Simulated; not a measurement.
# ThP (rocksalt): exact exchange against the cheap answer

One table from this session's results is given with a row withheld; the runs are named, their logs left out.

Program: an electronic-structure code. Level of theory: DFT at several levels, plane waves, PAW. These are calculated values, not measurements.

## The system as given

It takes space group Fm-3m (No. 225, cubic). The conventional cell has a = 5.827 Å, b = 5.827 Å, c = 5.827 Å, α = 90.00°, β = 90.00°, γ = 90.00°. Th (site symmetry m-3m) has 6 P at 2.91 Å as nearest neighbours. P (site symmetry m-3m) has 6 Th at 2.91 Å as nearest neighbours.

Coordinates:

```
CELL_PARAMETERS angstrom
0.00000 2.91350 2.91350
2.91350 0.00000 2.91350
2.91350 2.91350 0.00000
ATOMIC_POSITIONS crystal
Th 0.50000 0.50000 0.50000
P 0.00000 0.00000 0.00000
```

An earlier run on this cell at PBE gave 1.84 GPa at 24.731 Å³/atom (8×8×8 mesh), metallic.

All runs below keep this geometry.

Levels to run, all on a 6×6×6 mesh: PBE; HSE06 form (fraction 0.2); r²SCAN0 form (fraction 0.15); HSE06 form (fraction 0.15, screening 0.1 Å⁻¹); HSE06 form (screening 0.1 Å⁻¹). Hardware: 4 threads of Arm Neoverse V1, shared host.

Set-up of the first run:

Contents of input.yaml:

```yaml
crystal:
  lattice:
    - [0.0, 2.9135002735, 2.9135002735]
    - [2.9135002735, 0.0, 2.9135002735]
    - [2.9135002735, 2.9135002735, 0.0]
  atoms:
    - { symbol: Th, position: [0.5, 0.5, 0.5] }
    - { symbol: P, position: [0.0, 0.0, 0.0] }
basis:
  ecutwfc: 420
  ecutrho_ratio: 4
kpoints:
  mp_grid: { grid: [6, 6, 6] }
hamiltonian:
  xc: pbe
scf:
  occupations: { method: gaussian, width: 0.05 }
output:
  forces: true
  stress: true
  eigenvalues: true
  populations: true
  hubbard: { sites: [{ species: Th, l: f }] }
  write_density: true
  write_potential: true
  elf: true
  volumetric_format: npy
```

On the command line:

```
dft run input.yaml --threads 4 --pin off --max-ram 6144MiB --backend cpu --events-out ev --progress --plain --runs-dir out
```

Among the steps run: PBE; HSE06 form (fraction 0.2); r²SCAN0 form (fraction 0.15); HSE06 form (fraction 0.15, screening 0.1 Å⁻¹); HSE06 form (screening 0.1 Å⁻¹).

One of the session's tables, all rows but one given; the rest of the session is left out.

It belongs to the step «The sweep». 

| level | pressure (GPa) |
| --- | --- |
| PBE | 1.8 |
| HSE06 form (fraction 0.2) | 0.9 |
| r²SCAN0 form (fraction 0.15) | 1.9 |
| HSE06 form (fraction 0.15, screening 0.1 Å⁻¹) | ? |
| HSE06 form (screening 0.1 Å⁻¹) | 0.5 |

Estimate the missing values for HSE06 form (fraction 0.15, screening 0.1 Å⁻¹).

As computed: pressure (GPa): 1.0. In the column «pressure (GPa)» it lies between HSE06 form (fraction 0.2) (0.9) and PBE (1.8).

Caveats from the session: «metal» means no gap on the mesh; bands that overlap can still move apart without opening one. Gaps are over this coarse mesh alone, and total energies of different levels can't be compared. The program warned that the SCF threshold is loose for the stress of this hybrid run. For a metal under a hybrid functional this mesh is coarse. Warnings in the runs' records: stress scf threshold loose, filled band counts differ across k points, stress exchange threshold loose.

Cost: 6 timed runs behind this (inputs of 2 atoms) took 0.53 to 20 s of wall time each (median 16 s), on 4 threads of Arm Neoverse V1. The machines were shared with other jobs. The program was a development build.
